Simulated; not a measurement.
# CsI: a single-point run

Aim: a sound single-point run of CsI. The structure is shown as the input types it. The cell is built on a prototype (h-MgO type) and needn't be the phase found in nature.

Program: an electronic-structure code. Level of theory: density functional or hybrid calculation with the settings of its input, plane waves (as first typed). These are calculated values, not measurements.

3 further runs of the same task are left out: 1 for a known fault of the program, 2 that didn't finish.

## Step 1: Starting point

Symmetry: P6_3/mmc, No. 194, hexagonal system. Conventional cell: a = 6.635 Å, b = 6.635 Å, c = 7.731 Å, α = 90.00°, β = 90.00°, γ = 120.00°. Around Cs (site symmetry -6m2) lie 5 I at 3.83 to 3.87 Å. Around I (site symmetry -6m2) lie 5 Cs at 3.83 to 3.87 Å.

As a file:

```cif
data_structure
_symmetry_space_group_name_H-M 'P 1'
_symmetry_Int_Tables_number 1
_cell_length_a 6.6353
_cell_length_b 6.6353
_cell_length_c 7.7314
_cell_angle_alpha 90.000
_cell_angle_beta 90.000
_cell_angle_gamma 120.000
_cell_volume 294.79
loop_
_atom_site_label
_atom_site_type_symbol
_atom_site_fract_x
_atom_site_fract_y
_atom_site_fract_z
_atom_site_occupancy
Cs1 Cs 0.33333 0.66667 0.25000 1
Cs2 Cs 0.66667 0.33333 0.75000 1
I1 I 0.66667 0.33333 0.25000 1
I2 I 0.33333 0.66667 0.75000 1
```

## Step 2: Running it

File input.yaml:

```yaml
crystal:
  lattice:
    - [6.6352541362, 0.0, 0.0]
    - [-3.3176270681, 5.7462986425, 0.0]
    - [0.0, 0.0, 7.7314368001]
  atoms:
    - { symbol: Cs, position: [0.3333333333, 0.6666666667, 0.25] }
    - { symbol: Cs, position: [0.6666666667, 0.3333333333, 0.75] }
    - { symbol: I, position: [0.6666666667, 0.3333333333, 0.25] }
    - { symbol: I, position: [0.3333333333, 0.6666666667, 0.75] }
kpoints:
  mp_grid: { grid: [6, 6, 2] }
hamiltonian:
  xc: pbe
scf:
  occupations: { method: fixed }
  n_extra_bands: 5
  max_iter: 95
output:
  forces: true
  stress: true
  eigenvalues: true
basis:
  ecutrho_ratio: 2
```

Started as:

```bash
dft run input.yaml --threads 4 --pin off --max-ram 3686MiB --backend cpu --events-out ev --progress --plain --runs-dir out
```

What happens when this is run?

The run converged and reported no error, with warnings (cutoff below recommended). Its log warns: «basis.ecutrho_ratio = 2 (ecutrho = 840 eV) is below the records' recommended 1680 eV»

In the input, basis.ecutrho_ratio is 2. The grid or cutoff for the density and potential is too coarse for the wavefunction basis: a density holds Fourier components up to twice the waves' wavevector.

To check: delete basis.ecutrho_ratio (the default then holds).

Of two timed runs behind this (inputs of 4 atoms), the shorter took 11 s of wall time and the longer 14 s, on 4 threads (processor not recorded). Among them: PBE single point, 14 s. The program was a development build.
